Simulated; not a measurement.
GdSe: pressure and formation energy against volume per atom

Plane-wave density functional theory, PAW datasets, Gaussian smearing 0.05 eV: one cell in which all forces lie under 0.002 eV/angstrom; stress (xx yy zz yz xz xy) and pressure positive in compression; site moments are of spin alone; formation energy from the elements run alike, uncorrected. The results are calculated, by an electronic-structure code.

Cell of the first row (space group Fm-3m, No. 225):
```
cell vectors (Å)
   0.0000     2.8880     2.8880
   2.8880     0.0000     2.8880
   2.8880     2.8880     0.0000
atoms (fractions of the cell vectors)
Gd  0.50000  0.50000  0.50000
Se  0.00000  0.00000  0.00000
```

Settings of every row: paw set soft_2; functional PBE; spin treatment spin-orbit; moment partition gaussian weights; spin axis z; wave cutoff 420 eV; k mesh 10x10x10; SCF start atoms; lower state search light; symmetry use detected.

Atom:
| element | first moment (μB) | hubbard u (eV) |
| --- | --- | --- |
| Gd | 7.06 | 0 |
| Se | 0 | 0 |

Limits: only this magnetic order was tried; stress loosely converged; with one magnetic atom in the cell only parallel moments are possible.

| row | volume per atom (Å³) | pressure (GPa) | formation energy (eV per atom) | energy above relaxed cell (meV per atom) |
| --- | --- | --- | --- | --- |
| 1 | 24.088 | 3.041 | -1.8501 | 9.07 |
| 2 | 24.59 | 1.435 | -1.8571 | 2.15 |
| 3 | 25.091 | 0.000 | -1.8592 | 0 |
| 4 | 25.177 | -0.228 | -1.8591 | 0.07 |
| 5 | 25.593 | ? | ? | ? |
| 6 | 26.095 | -2.426 | -1.8512 | 8.01 |

Cell moment is 6.7 μB in every row.

Question: what pressure and formation energy should row 5 give?

Worked fit of pressure. Take u = (V_r/V)^(2/3) − 1 with V_r = 25.091 Å³ an atom, which is twice the finite (Eulerian) strain; such expansions in the strain, on which the Birch-Murnaghan equation of state is built, carry the rest volume and the bulk modulus. The shown rows have u = 0.02757, 0.01354, 0, -0.00228, -0.02582. Least squares give pressure = 0.001 + 101.853 × u + 304.6 × u² GPa; a straight line predicts inner rows, each left out in turn, worse (root mean square 0.11 against 0.002 GPa). The rows lie off it by 0.000, -0.001, -0.001, 0.002, 0.000. The pressure vanishes at u = -0.0000, or V = 25.09 Å³ an atom, and there the bulk modulus at fixed shape and fractions is B = −V dP/dV = (2/3)(1 + u) dP/du = 67.9 GPa. The withheld row has u = -0.01312, so the fit gives 0.001 + 101.853 × (-0.01312) + 304.6 × (-0.01312)² = -1.283 GPa.

The calculation gave -1.282 GPa. The fit lies 0.001 GPa (0.018 % of the column's range) below it, one unit of the last digit.

Worked fit of formation energy. Take u = (V_r/V)^(2/3) − 1 with V_r = 25.091 Å³ an atom, which is twice the finite (Eulerian) strain; such expansions in the strain, on which the Birch-Murnaghan equation of state is built, carry the rest volume and the bulk modulus. The shown rows have u = 0.02757, 0.01354, 0, -0.00228, -0.02582. Least squares give formation energy = −1.85921 − 0.0011 × u + 11.99 × u² eV per atom; a straight line predicts inner rows, each left out in turn, worse (root mean square 0.0042 against 7.6e-05 eV per atom). The rows lie off it by 0.0000, -0.0001, 0.0000, 0.0000, 0.0000. The withheld row has u = -0.01312, so the fit gives −1.85921 − 0.0011 × (-0.01312) + 11.99 × (-0.01312)² = -1.8571 eV per atom.

The calculation gave -1.8571 eV per atom. The fit meets it to the printed digit.

The other values of row 5: energy above relaxed cell 2.11 meV per atom.

Run times: 6 timed runs behind this (PBE single point with spin-orbit coupling; inputs of 2 atoms) took 49 to 60 s of wall time each (median 51 s), on 4 threads of Arm Neoverse V1. Launch command: `dft run input.yaml --threads 4 --pin off --max-ram 8192MiB --backend cpu --events-out ev --progress --plain --runs-dir out`. The hosts were shared, and the program was a development build.
